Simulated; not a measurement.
Relaxing chromium (A15)

Method: DFT, RPBE, plane waves (420 eV) with PAW, scalar-relativistic. The PAW files were generated under PBE, with cores re-solved for the functional.

k-point mesh 6×6×6, Fermi-Dirac smearing 0.1 eV, no spin polarisation. Cell and atoms relax.

Starting structure:

```
Cr
1.0
     4.57791    0.00000    0.00000
     0.00000    4.57791    0.00000
     0.00000    0.00000    4.57791
Cr
8
Direct
  0.00000 0.00000 0.00000
  0.50000 0.50000 0.50000
  0.25000 0.00000 0.50000
  0.75000 0.00000 0.50000
  0.50000 0.25000 0.00000
  0.50000 0.75000 0.00000
  0.00000 0.50000 0.25000
  0.00000 0.50000 0.75000
```

Problem. What cell does the relaxation end in?

Solution. Pm-3n with a = 4.573 Å; 11.96 Å³ per atom against 11.99 at the start (-0.3 %).

Problem. How much energy does the relaxation gain?

Solution. 0.1 meV per atom.

Path of the relaxation (the plane waves are chosen anew near the end, which can shift the energy a little):

| step | E − E(final) (meV/atom) | V (Å³/atom) | P (GPa) | max force (eV/Å) |
| --- | --- | --- | --- | --- |
| 0 | 0.07 | 11.993 | -0.69 | 0.000 |
| 1 | -0.02 | 11.961 | -0.08 | 0.000 |
| 2 | -0.03 | 11.957 | 0.00 | 0.000 |
| 3 | 0.00 | 11.957 | 0.00 | 0.000 |

Spin polarisation is off here; a magnetic state may lie lower.

Timing: the RPBE relaxation behind this (8 atoms in its input) took 9.2 s on 4 threads of Arm Neoverse V1, with a peak memory of 0.52 GiB. The command was `dft run input.yaml --threads 4 --pin off --max-ram 8192MiB --backend cpu --events-out ev --progress --plain --runs-dir out`. The host was shared, and the program was a development build.
